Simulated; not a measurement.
CsH in the wurtzite structure (it has left that coordination), relaxed with r2SCAN in a PAW code. The symmetry is P6_3/mmc (No. 194, hexagonal); a = 5.339 Å, c = 6.352 Å in the conventional setting, 39.21 Å³ an atom. Cs has 5 H at 3.08–3.18 Å; H has 5 Cs at 3.08–3.18 Å. The cell started from the wurtzite prototype, but the relaxation took it to the higher symmetry P6_3/mmc (No. 194), so the name no longer describes it.

The axes x, y and z are those of this cell:
```
CELL_PARAMETERS angstrom
5.33942 0.00000 0.00000
-2.66971 4.62407 0.00000
0.00000 0.00000 6.35160
ATOMIC_POSITIONS crystal
Cs 0.33333 0.66667 0.93750
Cs 0.66667 0.33333 0.43750
H 0.33333 0.66667 0.43750
H 0.66667 0.33333 0.93750
```

Unstrained: With PBE the valence top lies at H and the conduction bottom at k = (0, 0.359, 0.370), 2.942 eV higher; the smallest vertical gap, at k = (1/2, 0, 0.450), is 3.066 eV. The r2SCAN gap is indirect, 3.203 eV (H to k = (0, 1/3, 1/4)), below the direct gap of 3.347 eV at k = (1/2, 0, 0.450). With HSE06 the valence top lies at H and the conduction bottom at k = (0, 0.359, 0.370), 3.844 eV higher; the smallest vertical gap, at k = (1/2, 0, 0.450), is 3.971 eV. Meshes: PBE 6×6×4, r2SCAN 6×6×4, HSE06 6×6×4. Strains are changes of length per length. After each strain the atoms were relaxed again with r2SCAN within the symmetry that the strain leaves, so tilts or polar shifts that break it weren't tested; points keep the names that they have in the unstrained zone. All values are calculated for a non-magnetic cell, which may be hypothetical.

Question: Estimate what epitaxial -0.32 % in the xy plane, free normal strain +0.16 % does to the gap.

Answer: PBE: the gap goes from 2.942 to 2.946 eV (+0.004 eV).

Spin-orbit coupling is left out.

Where an edge lies off the special points, it is a point of the mesh or the k point where a search put PBE's edge or least direct gap, reused for the other functionals, whose own edges may lie a little apart.

Coordinates of k points refer to the reciprocal vectors of the primitive cell of the runs.

The meshes of the hybrids are coarse, so their gaps aren't converged to the digits shown.

Wall time of the runs with 4 atoms in the input: r2SCAN single point, 2.1 s; PBE single point (2 runs), 1 to 6.8 s each; HSE06 single point, 95 s. They ran on 4 threads of Intel Xeon Platinum 8488C (Sapphire Rapids), where recorded. Launch command of the longest: `dft run input.yaml --threads 4 --pin off --max-ram 4608MiB --backend cpu --events-out ev --progress --plain --runs-dir out`. This isn't a like-for-like benchmark. Some hosts were shared, so the times are rough. The program was a development build.
